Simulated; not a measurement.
Method: DFT PBE, scalar-relativistic, plane waves, PAW. All cells share a 420 eV cutoff and Γ-centred k meshes spaced at most about 0.3 Å⁻¹ (about 0.25 or finer for metals, 2π included). No spin polarisation.

These are static total energies at zero pressure.

Two forms of MgBe₂Te₃ were relaxed alike.

A.

```
CELL_PARAMETERS angstrom
4.17016 0.00000 0.00000
-2.08508 3.61146 0.00000
0.00000 0.00000 10.11599
ATOMIC_POSITIONS crystal
Mg 0.00000 0.00000 0.50000
Be 0.33333 0.66667 0.88278
Be 0.66667 0.33333 0.11722
Te 0.33333 0.66667 0.65916
Te 0.66667 0.33333 0.34084
Te 0.00000 0.00000 0.00000
```

B.

```
CELL_PARAMETERS angstrom
9.74342 -2.05334 0.00000
9.74342 2.05334 0.00000
-1.65262 0.00000 7.86120
ATOMIC_POSITIONS crystal
Mg 0.92040 0.92040 0.87892
Mg 0.91993 0.91993 0.33498
Be 0.24235 0.24235 0.51783
Be 0.24616 0.24616 0.01785
Be 0.60676 0.60676 0.19812
Be 0.58830 0.58830 0.69123
Te 0.31546 0.31546 0.30802
Te 0.31653 0.31653 0.79926
Te 0.48435 0.48435 0.13863
Te 0.01537 0.01537 0.65466
Te 0.66781 0.66781 0.48584
Te 0.66990 0.66990 0.97466
```

**Question.** Which form is favoured at zero pressure, and by what margin per atom?

**Answer.** B is lower, by 279 meV/atom. A has space group P-3m1 (No. 164), 25.4 Å³/atom and no gap on its mesh; B has space group Cm (No. 8), 26.2 Å³/atom and a gap of 1.04 eV. Counting Te atoms around Be and Mg (those within 1.25 times the shortest such distance or 1.15 times the sum of covalent radii; a plus sign parts nearer from farther groups; a slash parts the counts of unlike sites), A has Mg 6, Be 1+3 and B has Mg 5, Be 3/4. The lower one is the more open, so pressure narrows the difference. In A, Mg is surrounded by 6 Te at 2.90 Å; Be has 1 Te at 2.26 Å and 3 Te at 2.68 Å; Te on a site of symmetry 3m has 1 Be at 2.26 Å and 3 Mg at 2.90 Å; 1 more site not described. In B, Mg on its first site has 5 Te at 2.84–3.01 Å; Be on its first site is surrounded by 4 Te at 2.42–2.50 Å; around Te on its first site lie 2 Be at 2.42–2.44 Å and 2 Mg at 2.87 Å; 9 more sites not described. Origin: A, invented; B, invented, then shaken at random and relaxed again. Shaken at random and relaxed again, A falls into B, 279 meV/atom lower, so it is a saddle point or a shallow minimum.

These runs have no spin–orbit coupling, which can matter for Te. Kohn–Sham gaps at this level usually fall short of measured ones. The missing spin–orbit coupling can work the other way here. Cells without such a test can be saddle points.
